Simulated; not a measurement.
**Gaps and volumes of ordered Cd(Se,Te) (zincblende)**

Small ordered supercells, each relaxed with r2SCAN; x is the share of Te. They stand for particular orderings, not for the random alloy. Computed values alone, no measurements; non-magnetic cells, some hypothetical.

- Cd2TeSe (R3m, 4 atoms): it is trigonal, R3m (No. 160); a = 4.491 Å, c = 21.990 Å in the conventional setting, 32.00 Å³ an atom. Se is surrounded by 4 Cd at 2.65–2.71 Å; Te is surrounded by 4 Cd at 2.80–2.84 Å; Cd is surrounded by 3 Se at 2.71 Å and 1 Te at 2.84 Å; Cd is surrounded by 1 Se at 2.65 Å and 3 Te at 2.80 Å.
- Cd2TeSe (P-4m2, 4 atoms): space group P-4m2 (No. 115), tetragonal; a = 4.496 Å, c = 6.323 Å in the conventional setting, 31.95 Å³ an atom. Se has 4 Cd at 2.68 Å; Cd has 2 Se at 2.68 Å and 2 Te at 2.81 Å; Te has 4 Cd at 2.81 Å.
- Cd4Te3Se (P-43m, 8 atoms): space group P-43m (No. 215), cubic; a = 6.454 Å in the conventional setting, 33.61 Å³ an atom. Se has 4 Cd at 2.69 Å; Cd has 1 Se at 2.69 Å and 3 Te at 2.83 Å; Te has 4 Cd at 2.83 Å.

The end members (d direct, i indirect):
```tsv
cell	x	volume (Å³/atom)	gap, PBE (eV)	gap, r2SCAN (eV)	gap, PBE+SOC (eV)
CdSe (zincblende)	0	28.87	0.56 d (Γ)	1.04 d (Γ)	0.44 d (Γ)
CdTe (zincblende)	1	35.29	0.66 d (Γ)	1.16 d (Γ)	0.39 d (Γ)
```

Q: Estimate the gaps of Cd2TeSe (R3m, 4 atoms), x = 0.500, and set its volume against the straight line.

A: 32.00 Å³ an atom (-0.2 % from the straight line); PBE 0.20 d (Γ), r2SCAN 0.64 d (Γ), PBE+SOC 0.03 d (Γ) eV. The r2SCAN gap lies 0.46 eV below the line, a bowing of 1.83 eV for this cell.

Q: Estimate the gaps of Cd4Te3Se (P-43m, 8 atoms), x = 0.750, and set its volume against the straight line.

A: 33.61 Å³ an atom (-0.2 % from the straight line); PBE 0.54 d (Γ), r2SCAN 1.02 d (Γ), PBE+SOC 0.31 d (Γ) eV. The r2SCAN gap lies 0.11 eV below the line, a bowing of 0.59 eV for this cell.

Q: Estimate the gaps of Cd2TeSe (P-4m2, 4 atoms), x = 0.500, and set its volume against the straight line.

A: 31.95 Å³ an atom (-0.4 % from the straight line); PBE 0.46 d (Γ), r2SCAN 0.92 d (Γ), PBE+SOC 0.24 d (Γ) eV. The r2SCAN gap lies 0.17 eV below the line, a bowing of 0.70 eV for this cell.

Only the levels marked +SOC include spin-orbit coupling.

Gaps or overlaps of about a tenth of an eV are at the limit of these meshes: between the points read a gap can be smaller or closed.

Small gaps with spin-orbit coupling can be splittings of inverted bands, not the fundamental gap; semilocal functionals often invert bands that the real crystal keeps in order.

Run times: 26 timed runs behind this (inputs of 2 to 8 atoms) needed 2.5 to 97 s of wall time each (median 17 s), on 2 to 4 threads of various AMD EPYC and Arm Neoverse processors (where recorded), plus one NVIDIA H100 GPU for one of the runs. Of these: PBE band structure (5 runs), 2.5 to 29 s each on 2 to 4 threads; r2SCAN single point (5 runs), 2.5 to 23 s each on 2 to 4 threads; PBE relaxation (5 runs), 3.9 to 53 s each on 2 to 4 threads; r2SCAN relaxation (5 runs), 6.8 to 66 s each on 2 to 4 threads. Launch command of the longest: `dft run input.yaml --threads 2 --pin off --max-ram 2211MiB --backend cpu --events-out ev --progress --plain --runs-dir out`. The times give a sense of scale, and aren't a controlled comparison. Some hosts were shared with other jobs. The program was a development build.
